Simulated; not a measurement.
## A plane-wave run on LuBi₂BrO₄

Input file of the program:

```yaml
crystal:
  lattice:
    - [3.919115, 0.0, 0.0]
    - [0.0, 3.919115, 0.0]
    - [0.0, 0.0, 9.078175]
  atoms:
    - { symbol: Br, position: [0.0, 0.0, 0.5] }
    - { symbol: Lu, position: [0.0, 0.0, 0.0] }
    - { symbol: O, position: [0.5, 0.0, 0.848] }
    - { symbol: O, position: [0.0, 0.5, 0.848] }
    - { symbol: O, position: [0.5, 0.0, 0.152] }
    - { symbol: O, position: [0.0, 0.5, 0.152] }
    - { symbol: Bi, position: [0.5, 0.5, 0.7193] }
    - { symbol: Bi, position: [0.5, 0.5, 0.2807] }
  symmetry: { tolerance: 0.0003 }
kpoints:
  mp_grid: { grid: [7, 7, 3], shift: [0, 0, 0] }
  band_path:
    path:
      - [0.0, 0.0, 0.0]
      - [0.0, 0.5, 0.0]
      - [0.5, 0.5, 0.0]
      - [0.0, 0.0, 0.0]
      - [0.0, 0.0, 0.5]
      - [0.0, 0.5, 0.5]
      - [0.5, 0.5, 0.5]
      - [0.0, 0.0, 0.5]
      - [0.0, 0.5, 0.0]
      - [0.0, 0.5, 0.5]
      - [0.5, 0.5, 0.0]
    npoints: 6
magnetization:
  spin_polarized: false
scf:
  occupations: { method: fermi_dirac }
  lower_state_search: "off"
  max_iter: 200
hamiltonian:
  pseudopotentials: { kind: paw }
  xc: pbe
basis:
  ecutwfc: 420
  fft_grid_basis: typed
output:
  forces: true
  stress: true
  eigenvalues: true
  bader: true
  populations: true
  elf: true
  write_potential: true
  volumetric_format: npy
  dos:
    e_range: [-12, 8]
    de: 0.05
    projected: { site_lists: { Bi: [Bi], Br: [Br], Lu: [Lu], O: [O] } }
checkpoint:
  read: saved_state
```

The saved state is an earlier solution for the same cell, perhaps on another mesh. 

Excerpt of what it printed:

```
SCF iter   1: F=—  Δρ=7.65e-4  dr2=2.62e-3
SCF iter   2: F=—  Δρ=4.72e-4  dr2=2.33e-4
SCF iter   3: F=—  Δρ=1.77e-4  dr2=7.52e-5
SCF iter   4: F=—  Δρ=6.84e-5  dr2=5.42e-6
SCF iter   5: F=—  Δρ=2.37e-5  dr2=7.52e-7
SCF iter   6: F=—  Δρ=1.28e-5  dr2=1.71e-7
SCF iter   7: F=-44583.9723 eV  Δρ=5.18e-6  dr2=3.69e-8
Free energy (F): -44583.9723 eV
Harris-Foulkes:  -44583.9723 eV  (|F-HF|=7.99e-8)
Internal energy: -44583.9720 eV  (E = F + TS)
E sigma→0 (E₀):  -44583.9722 eV
Entropy (-TS):   -0.0003 eV (-0.036 meV/atom)
Fermi energy:    10.0674 eV
--- Forces (eV/Å), atoms counted from 1 ---
  atom   1  Br     0.0000     0.0000     0.0000
  atom   2  Lu     0.0000     0.0000     0.0000
  atom   3  O      0.0000     0.0000    -0.0981
  atom   4  O      0.0000     0.0000    -0.0981
  atom   5  O      0.0000     0.0000     0.0981
  atom   6  O      0.0000     0.0000     0.0981
  atom   7  Bi     0.0000     0.0000     1.1810
  atom   8  Bi     0.0000     0.0000    -1.1810
--- Stress (GPa, compression-positive) ---
       -2.9160       0.0000       0.0000
        0.0000      -2.9160       0.0000
        0.0000       0.0000      -2.5765
  P = ⅓ Tr σ = -2.8028 GPa (-28.028 kbar)
--- Löwdin populations: 8 sites ---
  site symbol       q [e]
     0     Br      7.4103
     1     Lu     23.8786
     2      O      6.7520
     3      O      6.7520
     4      O      6.7520
     5      O      6.7520
     6     Bi     13.7047
     7     Bi     13.7047
  spilling = 0.0034 (of n_electrons = 86.0000)
--- Bader charges: 8 sites ---
  site symbol  charge [e]  shift [e]
     0     Br     -0.6822     0.0000
     1     Lu      2.2235     0.0003
     2      O     -1.2513     0.0005
     3      O     -1.2513     0.0005
     4      O     -1.2513     0.0005
     5      O     -1.2513     0.0005
     6     Bi      1.7320     0.0012
     7     Bi      1.7320     0.0012
```

Total energies depend on the potentials used, so only differences within one code and one set of settings carry meaning.

Origin: a known structure type with other elements, at an estimated volume, so it need not be a known compound.

Run time: the run behind this (8 atoms in its input) took 44 s of wall time on one thread (processor not recorded). The program was a development build.
